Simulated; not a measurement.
## Is this structure of CaB₆ stable?

Atoms and cell were relaxed at zero pressure (6.4 % in volume from the start). The relaxed cell:

```yaml
crystal:
  lattice:
    - [4.13595, 0.00000, 0.00000]
    - [0.00000, 4.13595, 0.00000]
    - [0.00000, 0.00000, 4.13595]
  atoms:
    - { symbol: Ca, position: [0.00000, 0.00000, 0.00000] }
    - { symbol: B, position: [0.20182, 0.50000, 0.50000] }
    - { symbol: B, position: [0.50000, 0.20182, 0.50000] }
    - { symbol: B, position: [0.79818, 0.50000, 0.50000] }
    - { symbol: B, position: [0.50000, 0.79818, 0.50000] }
    - { symbol: B, position: [0.50000, 0.50000, 0.20182] }
    - { symbol: B, position: [0.50000, 0.50000, 0.79818] }
```

Space group Pm-3m (No. 221); conventional cell a = 4.136 Å, b = 4.136 Å, c = 4.136 Å, α = 90.00°, β = 90.00°, γ = 90.00°.

All energies were calculated with an electronic-structure code (r2SCAN; 500 eV; 6×6×6 Γ-centred mesh; fermi-dirac occupations of width 0.100 eV). Spin: none; no U, no spin-orbit coupling.

Question: What is its formation energy?

Answer: -0.477 eV an atom at 0 K against the elements' lowest computed crystals and the free molecules of gases, with no empirical correction.

Question: Is it stable against splitting into other phases?

Answer: Among the phases that we computed and relaxed alike, the lowest mixture with other formulas is 29 % B + 71 % CaB₄ (shares of atoms). The cell lies 144 meV an atom below it, so this formula doesn't split. No lower structure of the same formula is in the table beyond the error of 20 meV, so it is stable at this level.

The start was: a known structure type with other elements put in, at an estimated volume. An invented cell need not be a known compound.

Caveats: differences under 20 meV an atom lie within the error of meshes and cutoff; the relaxation keeps the start's symmetry, so a distorted cell may lie lower.

Cost: the run behind this (7 atoms in its input) took 30 s on 2 threads of Arm Neoverse V1, with a peak memory of 0.5 GiB. Command: `dft run input.yaml --threads 2 --pin off --max-ram 3584MiB --backend cpu --events-out ev --progress --plain --runs-dir out`. The host was shared, and the program was a development build.
